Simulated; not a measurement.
**A strain series on MgSe (zincblende): uniaxial along x, other directions held**

MgSe built on the zincblende prototype, relaxed with r2SCAN, then strained (uniaxial along x, other directions held; changes of length per length, axes as in the cell below) with the atoms relaxed again within the symmetry that is left. It is cubic, F-43m (No. 216); a = 5.947 Å in the conventional setting, 26.29 Å³ an atom. Around Mg lie 4 Se at 2.58 Å; around Se lie 4 Mg at 2.58 Å. These are computed values for a spin-unpolarised cell that may be hypothetical; none is a measurement.

```xyz
2
Lattice="0.0000 2.9735 2.9735 2.9735 0.0000 2.9735 2.9735 2.9735 0.0000" Properties=species:S:1:pos:R:3 pbc="T T T"
Mg    0.0000    0.0000    0.0000
Se    1.4868    1.4868    1.4868
```

Gaps are the least over each mesh (PBE 8×8×8, r2SCAN 8×8×8, HSE06 6×6×6 when unstrained) and the special points, which keep their unstrained names; stress is the change from the unstrained cell, compression positive.

| strain (%) | gap, PBE (eV) | gap, r2SCAN (eV) | gap, HSE06 (eV) | edges, HSE06 | stress along the strain, r2SCAN (GPa) | energy rise, r2SCAN (meV/atom) |
| --- | --- | --- | --- | --- | --- | --- |
| -0.71 | 2.664 | 3.354 | 3.640 | Γ | +0.45 | 0.3 |
| 0.0 | 2.647 | 3.334 | 3.620 | Γ | 0.00 | 0.0 |
| +0.61 | 2.615 | 3.300 | 3.585 | Γ | -0.38 | 0.2 |
| +5.43 | 2.356 | 3.023 | 3.305 | Γ | -3.31 | 14.9 |

Task: Estimate the row for a strain of +5.77 %.

Result:

| strain (%) | gap, PBE (eV) | gap, r2SCAN (eV) | gap, HSE06 (eV) | edges, HSE06 | stress along the strain, r2SCAN (GPa) | energy rise, r2SCAN (meV/atom) |
| --- | --- | --- | --- | --- | --- | --- |
| +5.77 | 2.337 | 3.003 | 3.285 | Γ | -3.51 | 16.8 |

Between zero and the nearest strains the slope of the HSE06 gap against strain is -0.028 eV per percent for negative and -0.057 for positive strain.

The runs are scalar-relativistic, without spin-orbit coupling.

The meshes of the hybrids are coarse, so their gaps aren't converged to the digits shown.

Wall time of the runs with 2 atoms in the input: PBE single point (5 runs), 1.2 to 1.7 s each; r2SCAN single point (5 runs), 2.6 to 3.8 s each; HSE06 single point (5 runs), 26 to 38 s each. They ran on 4 threads of Arm Neoverse V1 (where recorded). Launch command of the longest: `dft run input.yaml --threads 4 --pin off --max-ram 4608MiB --backend cpu --events-out ev --progress --plain --runs-dir out`. This isn't a like-for-like benchmark. Some hosts were shared, and the program was a development build.
